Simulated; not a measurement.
Level of theory: DFT PBE, scalar-relativistic, plane waves, PAW. Cutoff 420 eV, Γ-centred meshes of about 0.25 Å⁻¹ or finer for metals and 0.3 Å⁻¹ for insulators (2π included), Gaussian smearing. No spin polarisation.

Structures of GaMo, relaxed with PBE:

A.

```cif
data_structure
_symmetry_space_group_name_H-M 'P4/nmm:1'
_symmetry_Int_Tables_number 129
_cell_length_a 3.1621
_cell_length_b 3.1621
_cell_length_c 13.8589
_cell_angle_alpha 90.000
_cell_angle_beta 90.000
_cell_angle_gamma 90.000
_cell_volume 138.57
loop_
_atom_site_label
_atom_site_type_symbol
_atom_site_symmetry_multiplicity
_atom_site_Wyckoff_symbol
_atom_site_fract_x
_atom_site_fract_y
_atom_site_fract_z
_atom_site_occupancy
Ga1 Ga 2 c 0.00000 0.50000 0.27669 1
Ga2 Ga 2 c 0.50000 0.00000 0.42161 1
Mo1 Mo 2 c 0.50000 0.00000 0.94082 1
Mo2 Mo 2 c 0.50000 0.00000 0.16382 1
```

B.

```cif
data_structure
_symmetry_space_group_name_H-M 'P-6m2'
_symmetry_Int_Tables_number 187
_cell_length_a 2.8711
_cell_length_b 2.8711
_cell_length_c 4.3763
_cell_angle_alpha 90.000
_cell_angle_beta 90.000
_cell_angle_gamma 120.000
_cell_volume 31.24
loop_
_atom_site_label
_atom_site_type_symbol
_atom_site_symmetry_multiplicity
_atom_site_Wyckoff_symbol
_atom_site_fract_x
_atom_site_fract_y
_atom_site_fract_z
_atom_site_occupancy
Ga1 Ga 1 a 0.00000 0.00000 0.00000 1
Mo1 Mo 1 f 0.66667 0.33333 0.50000 1
```

C.

```cif
data_structure
_symmetry_space_group_name_H-M 'P4/nmm:1'
_symmetry_Int_Tables_number 129
_cell_length_a 3.2982
_cell_length_b 3.2982
_cell_length_c 5.7183
_cell_angle_alpha 90.000
_cell_angle_beta 90.000
_cell_angle_gamma 90.000
_cell_volume 62.20
loop_
_atom_site_label
_atom_site_type_symbol
_atom_site_symmetry_multiplicity
_atom_site_Wyckoff_symbol
_atom_site_fract_x
_atom_site_fract_y
_atom_site_fract_z
_atom_site_occupancy
Ga1 Ga 2 c 0.00000 0.50000 0.62213 1
Mo1 Mo 2 c 0.50000 0.00000 0.88345 1
```

With PBE the energies per atom relative to A are: B −36 meV, C −112 meV.

Problem. Does r2SCAN, as single points on these cells at 500 eV, keep the order?

Solution. The order stays C < B < A.

```tsv
cell	group	coarse PBE screen (meV/atom, to 10)	PBE, fine mesh (meV/atom)	r2SCAN at the PBE cell (meV/atom)	r2SCAN pressure (GPa)	gap PBE (eV)	gap r2SCAN (eV)
A	P4/nmm	0	0	0	-2.9	0.00	0.00
B	P-6m2	-30	-36	-91	-3.5	0.00	0.00
C	P4/nmm	-110	-112	-178	-3.5	0.00	0.00
```

Energies count from A, gaps are read on the mesh, and pressure is positive in compression.

Trial moments fell under 0.15 μB along the way in P4/nmm and P-6m2; another start might hold them. With atoms moved at random, C came back. A and B had no clear such test and can be saddle points.

Wall times, where recorded: PBE single point (3 runs, 2 to 8 atoms), 9.7 to 81 s each on one thread; r2SCAN single point (3 runs, 2 to 8 atoms), 40 s to 2.1 min each on one thread; PBE cell relaxation (3 runs, 2 to 8 atoms), 98 s to 6.6 min each on one thread; PBE phonon run, 5.2 min on 3 threads. They ran on Intel Xeon at 2.5 GHz (Skylake/Cascade Lake). Launch command of the longest: `dft run input.yaml --threads 1 --pin off --max-ram 2560MiB --backend cpu --events-out ev --progress --plain --runs-dir out`. This isn't a like-for-like benchmark. The hosts were shared, and the program was a development build.
